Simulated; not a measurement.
## V₄Co₄Si₃H, a cell with a point defect

```
CELL_PARAMETERS angstrom
5.90984 -0.10645 -0.01921
-0.06430 3.59390 0.02930
-0.02213 0.05586 6.72231
ATOMIC_POSITIONS crystal
V 0.02234 0.23269 0.82181
V 0.48410 0.75114 0.32388
V 0.53441 0.23236 0.68050
V 0.97407 0.77563 0.18247
Co 0.14606 0.25579 0.42862
Co 0.35418 0.73166 0.93396
Co 0.64889 0.25479 0.06189
Co 0.85994 0.73419 0.57057
H 0.26093 0.24721 0.11778
Si 0.22606 0.75739 0.62400
Si 0.75936 0.24676 0.37458
Si 0.73834 0.74155 0.88166
```

The numbers come from plane-wave PAW DFT: a composed functional ({exchange: r2scan, correlation: pbe}), no spin polarisation, 500 eV, 3×5×3 (shifted by 0.5, 0, 0.5 steps) k points, fermi-dirac occupations (width 0.1 eV). Nothing was relaxed.

**Forces.** The largest is on V2: 1.41 eV/Å, components (-1.01, -0.47, -0.87). It makes 144° with the line to a nearest neighbour, Si11 at 2.40 Å, pointing away from it.
**Electronic structure.** It is a metal, with about 10 states/eV a cell as the mean within 0.25 eV of the Fermi level, mostly V d (54 %) and Co d (36 %).
**Contacts.** Co–H at 2.18 Å: least valence density 0.23 e/Å³ and ELF 0.20 there. V–H at 2.39 Å: least valence density 0.17 e/Å³ and ELF 0.14 there. Co–Si at 2.16 Å is left out, since its least density falls inside a PAW sphere. These are pseudo-fields; inside the PAW spheres they differ from the all-electron ones.
**Charges.** Bader charges in e: V +1.09 to +1.16, Co -0.75 to -0.56, Si -0.69 to -0.39, H -0.35. In the mean V gives up most and Co takes most.

Origin: a cell with a point defect, so it need not be a known compound. Caveats: no spin polarisation, so a magnetic state may lie lower; the k mesh is coarse if the cell is a metal.

Timing: the run behind this (12 atoms in its input) needed 6.4 min of wall time on one thread (processor not recorded). The program was a development build.
